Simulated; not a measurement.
The calculation used an electronic-structure code, DFT PBE, scalar-relativistic, plane waves, PAW. All cells share a 420 eV cutoff and Γ-centred k meshes spaced about 0.3 Å⁻¹ or finer (0.25 for metals, 2π included). No spin polarisation.

A search over trial structures of NaAl₂O₃ gave this relaxed cell.

```xyz
12
Lattice="3.0086 0.0000 0.0000 0.0007 5.0876 0.0000 1.3189 0.5237 12.2198" Properties=species:S:1:pos:R:3 pbc="T T T"
Na    2.0618    2.0611    1.8447
Na    1.9240    5.1388   11.6889
Al    2.0479    2.2329    7.5606
Al    3.5522    4.7761    7.5496
Al    0.5435    1.3517    4.6691
Al    2.0476    3.9129    4.5928
O     3.5534    4.7735    5.7744
O     2.0485    2.2543    5.7882
O     2.0479    0.5453    3.8510
O     0.5436    3.0366    3.8098
O     3.5522    3.0664    8.0944
O     2.0471    0.5178    8.0954
```

Task: Does it survive phonon and random-displacement tests?

Result: As far as tested, yes. The phonons at Γ show no imaginary mode. (Phonon run: 10×6×4 k mesh, Gaussian smearing of 0.10 eV.) After random moves of the atoms it relaxes back. Other q points weren't tested. The optical modes at Γ run from 29 to 788 cm⁻¹. Na on its first site has 3 O at 2.51–2.67 Å, 2 Na at 3.01 Å and 3 Al at 3.27–3.31 Å; around Na on its second site lie 2 Na at 3.01 Å; Al on its first site is surrounded by 4 O at 1.77–1.80 Å; O on its first site has 1 Al at 1.78 Å and 3 Al at 2.00–2.10 Å; 8 more sites not described.

Weakly bound directions are ill-defined at this level, which has no dispersion term. Phonons of metals hang on the k mesh and the smearing.

Wall time of the runs, where recorded: PBE cell relaxation (12 atoms), 10 min on one thread; PBE phonon run, 11 min on 3 threads. They ran on Intel Xeon 6975P-C (Granite Rapids). Launch command of the longer: `dft run input.yaml --threads 3 --pin off --max-ram 7680MiB --backend cpu --events-out ev --progress --plain --runs-dir out`. The times give a sense of scale, and aren't a controlled comparison. The hosts were shared, and the program was a development build.
